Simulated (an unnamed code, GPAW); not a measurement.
Mg$_{2}$C: GLLB-SC, run from Python

These are simulated results from GPAW 26.7.0, not measurements. The cell was built from a prototype and was relaxed with r2SCAN in plane waves (unnamed code). Not every such cell is a known phase. All runs are without spin polarisation.

Space group Fm-3m (No. 225), cubic; a = 5.422 Å in the conventional setting, 13.28 Å³ an atom. Around C lie 8 Mg at 2.35 Å; around Mg lie 4 C at 2.35 Å.

GLLB-SC is a model potential. Its fundamental gap is the Kohn-Sham gap plus a derivative discontinuity, which the script evaluates at the band edges among the listed k points. Its total energy isn't variational and serves nothing here.

run.py reads:

```python
import json
from ase import Atoms
from gpaw import GPAW, PW, FermiDirac

atoms = Atoms(['C', 'Mg', 'Mg'],
              cell=[[-0.0, 2.710943, 2.710943], [2.710943, -0.0, 2.710943], [2.710943, 2.710943, 0.0]],
              scaled_positions=[[-0.0, 0.0, 0.0], [0.25, 0.25, 0.25], [0.75, 0.75, 0.75]],
              pbc=True)
calc = GPAW(mode=PW(400), xc='GLLBSC', kpts={'size': (6, 6, 6), 'gamma': True},
            occupations=FermiDirac(0.02), maxiter=100, legacy_gpaw=True, txt='gpaw.txt')
atoms.calc = calc
res = {'energy': atoms.get_potential_energy(force_consistent=True)}
res['electrons'] = calc.get_number_of_electrons()
res['k'] = calc.get_ibz_k_points().tolist()
res['levels'] = [calc.get_eigenvalues(kpt=i).tolist() for i in range(len(res['k']))]
points = [[0.0, 0.0, 0.0], [0.5, 0.0, 0.5], [0.625, 0.25, 0.625], [0.375, 0.375, 0.75], [0.5, 0.5, 0.5], [0.5, 0.25, 0.75], [-0.052083, 0.0, 0.052083], [0.0, 0.5, 0.5]]
bands = calc.fixed_density(kpts=points, symmetry='off', nbands=round(res['electrons']) // 2 + 6, convergence={'bands': -2}, txt='bands.txt')
res['points'] = [bands.get_eigenvalues(kpt=i).tolist() for i in range(len(points))]
homo, lumo = bands.get_homo_lumo()
potential = calc.hamiltonian.xc.response.calculate_discontinuity_potential(homo, lumo)
res['discontinuity'] = bands.hamiltonian.xc.response.calculate_discontinuity(potential)
json.dump(res, open('results.json', 'w'))
print('free energy (eV):', round(res['energy'], 5))
```

Command: `python run.py`.

The log gpaw.txt, trimmed of paths, versions and times, then the last line on the terminal. An iter line gives the energy in eV and the logarithms of the changes of orbitals (plane waves alone) and density (c: converged):

```
___ ___ ___ _ _ _
 |   |   |_  | | | |

 | | | | | . | | | |

 |__ |  _|___|_____|  26.7.0
 |___|_|

Input parameters:
  kpts: {gamma: True,
         size: (6, 6, 6)}
  maxiter: 100
  mode: {ecut: 400.0,
         name: pw}
  occupations: {fixmagmom: False,
                name: fermi-dirac,
                width: 0.02}
  xc: GLLBSC

System changes: positions, numbers, cell, pbc, initial_charges, initial_magmoms

Initialize ...

species:
  C:
    name:    Carbon
    Z:       6.0
    valence: 4
    core:    2
    charge:  0.0  # [|e|]
    compensation charges:
      type: gauss
      rc: 0.20  # [Å]
      lmax: 2
    cutoffs:
      filter: 1.14  # [Å]
      core: 1.14  # [Å]
    projectors
    | kind |    occ | energy [eV] | rcut [Å] |

    |------|--------|-------------|----------|

    |   2s |  2.000 |     -16.165 |    0.635 |

    |   2p |  2.000 |      -7.173 |    0.635 |

    |    s |        |      11.046 |    0.635 |

    |    p |        |      20.038 |    0.635 |

    |    d |        |       0.000 |    0.635 |

    Using partial waves for C as LCAO basis

  Mg:
    name:    Magnesium
    Z:       12.0
    valence: 10
    core:    2
    charge:  0.0  # [|e|]
    compensation charges:
      type: gauss
      rc: 0.33  # [Å]
      lmax: 2
    cutoffs:
      filter: 1.86  # [Å]
      core: 0.54  # [Å]
    projectors
    | kind |    occ | energy [eV] | rcut [Å] |

    |------|--------|-------------|----------|

    |   2s |  2.000 |     -81.998 |    1.090 |

    |   3s |  2.000 |      -6.877 |    1.090 |

    |   2p |  6.000 |     -48.239 |    1.085 |

    |   3p |  0.000 |      -3.605 |    1.085 |

    |    d |        |       0.000 |    1.037 |

    Using partial waves for Mg as LCAO basis

Reference energy: -11897.071750  # eV

Spin-paired calculation

Convergence criteria:
 Maximum [total energy] change in last 3 cyles: 0.0005 eV / valence electron
 Maximum integral of absolute [dens]ity change: 0.0001 electrons / valence electron
 Maximum integral of absolute [eigenst]ate change: 4e-08 eV^2 / valence electron
 Maximum number of scf [iter]ations: 100
 (Square brackets indicate name in SCF output, whereas a 'c' in
 the SCF output indicates the quantity has converged.)

Symmetries present (total): 48

  ( 1  0  0)  ( 1  0  0)  ( 1  0  0)  ( 1  0  0)  ( 1  0 -1)  ( 1  0 -1)
  ( 1  0 -1)  ( 1 -1  0)  ( 0  1  0)  ( 0  0  1)  ( 1  0  0)  ( 1 -1  0)
  ( 1 -1  0)  ( 1  0 -1)  ( 0  0  1)  ( 0  1  0)  ( 1 -1  0)  ( 1  0  0)

  ( 1  0 -1)  ( 1  0 -1)  ( 1 -1  0)  ( 1 -1  0)  ( 1 -1  0)  ( 1 -1  0)
  ( 0  1 -1)  ( 0  0 -1)  ( 1  0  0)  ( 1  0 -1)  ( 0 -1  1)  ( 0 -1  0)
  ( 0  0 -1)  ( 0  1 -1)  ( 1  0 -1)  ( 1  0  0)  ( 0 -1  0)  ( 0 -1  1)

  ( 0  1  0)  ( 0  1  0)  ( 0  1  0)  ( 0  1  0)  ( 0  1 -1)  ( 0  1 -1)
  ( 1  0  0)  ( 0  1 -1)  ( 0  0  1)  (-1  1  0)  ( 1  0 -1)  ( 0  1  0)
  ( 0  0  1)  (-1  1  0)  ( 1  0  0)  ( 0  1 -1)  ( 0  0 -1)  (-1  1  0)

  ( 0  1 -1)  ( 0  1 -1)  ( 0  0  1)  ( 0  0  1)  ( 0  0  1)  ( 0  0  1)
  ( 0  0 -1)  (-1  1  0)  ( 1  0  0)  ( 0  1  0)  ( 0 -1  1)  (-1  0  1)
  ( 1  0 -1)  ( 0  1  0)  ( 0  1  0)  ( 1  0  0)  (-1  0  1)  ( 0 -1  1)

  ( 0  0 -1)  ( 0  0 -1)  ( 0  0 -1)  ( 0  0 -1)  ( 0 -1  1)  ( 0 -1  1)
[... 7 lines left out ...]
  (-1  1  0)  (-1  1  0)  (-1  1  0)  (-1  1  0)  (-1  0  1)  (-1  0  1)
  ( 0  1  0)  ( 0  1 -1)  (-1  0  1)  (-1  0  0)  ( 0  0  1)  ( 0 -1  1)
  ( 0  1 -1)  ( 0  1  0)  (-1  0  0)  (-1  0  1)  ( 0 -1  1)  ( 0  0  1)

  (-1  0  1)  (-1  0  1)  (-1  0  0)  (-1  0  0)  (-1  0  0)  (-1  0  0)
  (-1  1  0)  (-1  0  0)  ( 0  0 -1)  ( 0 -1  0)  (-1  1  0)  (-1  0  1)
  (-1  0  0)  (-1  1  0)  ( 0 -1  0)  ( 0  0 -1)  (-1  0  1)  (-1  1  0)

216 k-points: 6 x 6 x 6 Monkhorst-Pack grid + [1/12,1/12,1/12]
16 k-points in the irreducible part of the Brillouin zone
       k-points in crystal coordinates                weights
   0:     0.00000000    0.00000000    0.00000000          1/216
   1:     0.16666667    0.16666667    0.00000000          6/216
   2:     0.16666667    0.16666667    0.16666667          8/216
   3:     0.33333333    0.16666667    0.16666667         12/216
   4:     0.33333333    0.33333333   -0.33333333         12/216
   5:     0.33333333    0.33333333    0.00000000          6/216
   6:     0.33333333    0.33333333    0.16666667         24/216
   7:     0.33333333    0.33333333    0.33333333          8/216
   8:     0.50000000    0.33333333   -0.33333333         24/216
   9:     0.50000000    0.33333333   -0.16666667         12/216
          ...
  15:     0.50000000    0.50000000    0.50000000          4/216

Wave functions: Plane wave expansion
  Cutoff energy: 400.000 eV
  Number of coefficients (min, max): 709, 745
  Pulay-stress correction: 0.000000 eV/Ang^3 (de/decut=0.000000)
  Using FFTW library
  ScaLapack parameters: grid=1x1, blocksize=None
  Wavefunction extrapolation:
    Improved wavefunction reuse through dual PAW basis

Occupation numbers: Fermi-Dirac:
  width: 0.0200  # eV

Eigensolver
   Davidson(niter=2)

Densities:
  Coarse grid: 18*18*18 grid
  Fine grid: 36*36*36 grid
  Total Charge: 0.000000

Density mixing:
  Method: separate
  Backend: msr1
  Linear mixing parameter: 0.05
  old densities: 10
  Width of damping distribution: 1.1
  Damping of long wavelength oscillations: 20

Hamiltonian:
  XC and Coulomb potentials evaluated on a 36*36*36 grid
  Using the GLLBSC Exchange-Correlation functional
  External potential:
    NoExternalPotential

XC parameters: GLLBSC functional being used consists of
  -----------------------------------------------------------------------
  | Weight | Module     | Description                                   |

  -----------------------------------------------------------------------
  |  1.000 | SCREENING  | GGA_X_PBE_SOL with 2 nearest neighbor stencil |

  |  1.000 | RESPONSE   | eps=0.0500 eV                                 |

  |  1.000 | XC         | GGA_C_PBE_SOL with 2 nearest neighbor stencil |

  -----------------------------------------------------------------------

Total number of cores used: 1

Number of atoms: 3
Number of atomic orbitals: 20
Number of bands in calculation: 19
Number of valence electrons: 24
Bands to converge: occupied

... initialized

Initializing position-dependent things.

Density initialized from atomic densities
Creating initial wave functions:
  19 bands from LCAO basis set
Positions:
   0 C      0.000000    0.000000    0.000000    ( 0.0000,  0.0000,  0.0000)
   1 Mg     1.355471    1.355471    1.355471    ( 0.0000,  0.0000,  0.0000)
   2 Mg     4.066414    4.066414    4.066414    ( 0.0000,  0.0000,  0.0000)

Unit cell:
           periodic     x           y           z      points  spacing
  1. axis:    yes   -0.000000    2.710943    2.710943    18     0.1739
  2. axis:    yes    2.710943   -0.000000    2.710943    18     0.1739
  3. axis:    yes    2.710943    2.710943    0.000000    18     0.1739

  Lengths:   3.833852   3.833852   3.833852
  Angles:   60.000000  60.000000  60.000000

Effective grid spacing dv^(1/3) = 0.1898

iter:   1   -15.770470
iter:   2   -18.280257   -0.90  -1.03
iter:   3   -20.383739   -1.78  -0.92
iter:   4   -17.075994   -1.96  -0.84
iter:   5   -14.032998   -1.61  -1.00
iter:   6   -14.187375   -1.41  -1.33
iter:   7   -13.647589   -1.15  -1.25
iter:   8   -13.185929   -1.98  -1.45
iter:   9   -12.439194   -2.57  -1.52
iter:  10   -12.425252   -3.55  -2.11
iter:  11   -12.286871   -3.63  -2.50
iter:  12   -12.368032   -3.98  -2.42
iter:  13   -12.361029   -4.89  -2.97
iter:  14   -12.362163c  -5.80  -3.63
iter:  15   -12.361925c  -7.06  -4.49c
iter:  16   -12.360822c  -8.41c -4.48c

Converged after 16 iterations.

Energy contributions relative to reference atoms: (reference = -11897.071750)

Kinetic:        +18.518838
Potential:      -11.446239
External:        +0.000000
XC:             -19.320724
Entropy (-ST):   -0.000000
Local:           -0.112696
SIC:             +0.000000
--------------------------
Free energy:    -12.360822
Extrapolated:   -12.360822

GLLBSC response reference energy: 4.14318 eV (from HOMO)

Showing only first 2 kpts
 Kpt  Band  Eigenvalues  Occupancy
  0    10      4.14343    2.00000
  0    11      4.14343    2.00000
  0    12      5.92240    0.00000
  0    13     11.38546    0.00000

  1    10      3.70660    2.00000
  1    11      3.70667    2.00000
  1    12      7.45407    0.00000
  1    13     10.66801    0.00000

Fermi level: 4.92853

Gap: 1.238 eV
Transition (v -> c):
  (s=0, k=0, n=11, [0.00, 0.00, 0.00]) -> (s=0, k=12, n=12, [0.50, 0.50, 0.00])
Direct/indirect transitions are different
Direct gap: 1.779 eV
Transition at: (s=0, k=0, n=11, [0.00, 0.00, 0.00])

free energy (eV): -12.36082
```

The gap in the log is over the mesh alone; results.json adds the listed points. GLLB-SC gives a gap of 1.93 eV (1.238 eV Kohn-Sham over the listed points plus 0.688 eV discontinuity). On the same cell, plane-wave PBE (unnamed code, 8×8×8 k points and the special points) gives a gap of 0.74 eV and r2SCAN a gap of 1.11 eV; on shared hosts these took about 1.1 and 2.8 core-seconds on the 3-atom cell. Semilocal gaps usually lie below measured ones.
